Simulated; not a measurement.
Level of theory: DFT PBE, scalar-relativistic, plane waves, PAW. The screen uses 420 eV, coarse Γ-centred meshes (up to 0.6 Å⁻¹ on the start cell), Gaussian smearing of 0.15 eV, tolerances of 0.08 eV/Å and 0.8 GPa and 16 steps at most, with the symmetry of each start kept. No spin polarisation. Energies are free energies per atom, good to some tens of meV/atom, end volumes are rough, and groups of ends are read at 0.1 Å.

Two trial cells of Li₂O, not yet relaxed:

A.

```yaml
crystal:
  lattice:
    - [2.51082, -1.25504, 0.00000]
    - [2.51082, 1.25504, 0.00000]
    - [-1.73758, 0.00000, 4.93279]
  atoms:
    - { symbol: Li, position: [0.02341, 0.02341, 0.89305] }
    - { symbol: Li, position: [0.66250, 0.66250, 0.58625] }
    - { symbol: O, position: [0.29666, 0.29666, 0.37866] }
```

B.

```yaml
crystal:
  lattice:
    - [0.00000, 2.55010, 2.55010]
    - [2.55010, 0.00000, 2.55010]
    - [2.55010, 2.55010, 0.00000]
  atoms:
    - { symbol: Li, position: [0.25000, 0.25000, 0.25000] }
    - { symbol: Li, position: [0.75000, 0.75000, 0.75000] }
    - { symbol: O, position: [0.00000, 0.00000, 0.00000] }
```

Question: Does the order of the two change on relaxation?

Answer: As given, B is lower by 1.57 eV/atom. Relaxed, both fall into the same structure. A goes from Cm at 10.4 Å³/atom to Fm-3m at 8.2 Å³/atom and gains 1.72 eV/atom. B goes from Fm-3m at 11.1 Å³/atom to Fm-3m at 8.3 Å³/atom and gains 0.15 eV/atom. The closest pair in A goes from Li–O at 1.80 Å to Li–O at 2.00 Å. The closest pair in B goes from Li–O at 2.21 Å to Li–O at 2.00 Å. At the end, in A: Li is surrounded by 4 O at 2.00 Å and 6 Li at 2.31 Å; O has 8 Li at 2.00 Å.

Timing: of two of the runs behind this (PBE cell relaxation; inputs of 3 atoms), the shorter took 1.6 s of wall time and the longer 21 s, on one thread of Arm Neoverse V2. Launch command: `dft run input.yaml --threads 1 --pin off --max-ram 2560MiB --backend cpu --events-out ev --progress --plain --runs-dir out`. The hosts were shared with other jobs. The program was a development build.
